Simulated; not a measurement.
**Trial structures of NdSb₂: starts and ends**

Level of theory: DFT PBE, scalar-relativistic, plane waves, PAW, and for the lanthanide a 4f-in-core norm-conserving potential. All cells share a 660 eV cutoff and Γ-centred k meshes spaced at most about 0.3 Å⁻¹ (about 0.25 or finer for metals, 2π included). No spin polarisation in the final relaxations.

Each guess was relaxed in cell and atoms at zero pressure, within the symmetry of its start. All energies are static (0 K, no zero-point motion). Coordination counts Sb atoms around Nd (those within 1.25 times the shortest such distance or 1.15 times the sum of covalent radii, 1.27 where that leaves under three).

```
guess    made from  start group  V start (Å³/atom)                  end group  V end (Å³/atom)  coordination at the end  gap on mesh (eV)  E over the lowest end (meV/atom)
    1    HfB2 type       P6/mmm               25.0                          ?                ?                        ?                 ?                                 ?
    2  random cell       P4/mmm               31.8                     P4/mmm             41.0                     Nd 4                 0                               824
    3   Sn2Ir type        Fm-3m               26.7           Fm-3m (fluorite)             34.6                     Nd 8                 0                               317
    4   GdPt2 type        Fd-3m               28.0  Fd-3m (cubic Laves (C15))             29.6                    Nd 12                 0                               389
    5  random cell       P4/mmm               30.6                     P4/mmm             32.8                     Nd 8                 0                                 0
```

Guess 1 as it starts:

```xyz
3
Lattice="4.2767 0.0000 0.0000 -2.1384 3.7037 0.0000 0.0000 0.0000 4.7398" Properties=species:S:1:pos:R:3 pbc="T T T"
Nd    0.0000    0.0000    0.0000
Sb    0.0000    2.4692    2.3699
Sb    2.1384    1.2346    2.3699
```

Q: Fill in the missing row: what does this guess relax into, and where does it rank?

A: It ends in space group P6/mmm (No. 191), with a = 5.147 Å, c = 3.915 Å, 29.9 Å³/atom and no gap. It lies 214 meV/atom over the lowest end, above guess 5 and below guess 3. Counting Sb atoms around Nd, this end has Nd 12 and the lowest (guess 5) has Nd 8. This end holds Sb–Sb nets (shortest 2.97 Å); in the lowest (guess 5) the shortest Sb–Sb distance is 3.26 Å, near bonding range too.

```cif
data_structure
_symmetry_space_group_name_H-M 'P6/mmm'
_symmetry_Int_Tables_number 191
_cell_length_a 5.1474
_cell_length_b 5.1474
_cell_length_c 3.9147
_cell_angle_alpha 90.000
_cell_angle_beta 90.000
_cell_angle_gamma 120.000
_cell_volume 89.83
loop_
_atom_site_label
_atom_site_type_symbol
_atom_site_symmetry_multiplicity
_atom_site_Wyckoff_symbol
_atom_site_fract_x
_atom_site_fract_y
_atom_site_fract_z
_atom_site_occupancy
Nd1 Nd 1 a 0.00000 0.00000 0.00000 1
Sb1 Sb 2 d 0.33333 0.66667 0.50000 1
```

The zero of energy is the elements' standard structures at the same level; no fitted shifts are applied.

Q: Is the lowest end bound against the elements?

A: Yes: its formation energy is −0.67 eV/atom. A negative formation energy is needed for stability but isn't enough: competing phases decide.

These runs have no spin–orbit coupling, which can matter for Sb. Cells relaxed within their symmetry can be saddle points. A lower structure may well exist outside this small set. Some structure types and database cells were kept out of the candidates from the start, so a known form may be missing.

The lanthanide is trivalent by construction, without f bands, f moments or other valences. The reference runs of the other elements, and any phases without the lanthanide, used 420 eV, which shifts energies against them by under 10 meV/atom. The lanthanide's reference is the lowest of its hcp, dhcp and fcc cells.

Time and hardware: 5 of the runs behind this (PBE cell relaxation; inputs of 3 to 6 atoms) took 71 s to 5.1 min of wall time each (median 2.8 min), on one thread of Arm Neoverse V1. Launch command: `dft run input.yaml --threads 1 --pin off --max-ram 2560MiB --backend cpu --events-out ev --progress --plain --runs-dir out`. The hosts were shared with other jobs. The program was a development build.
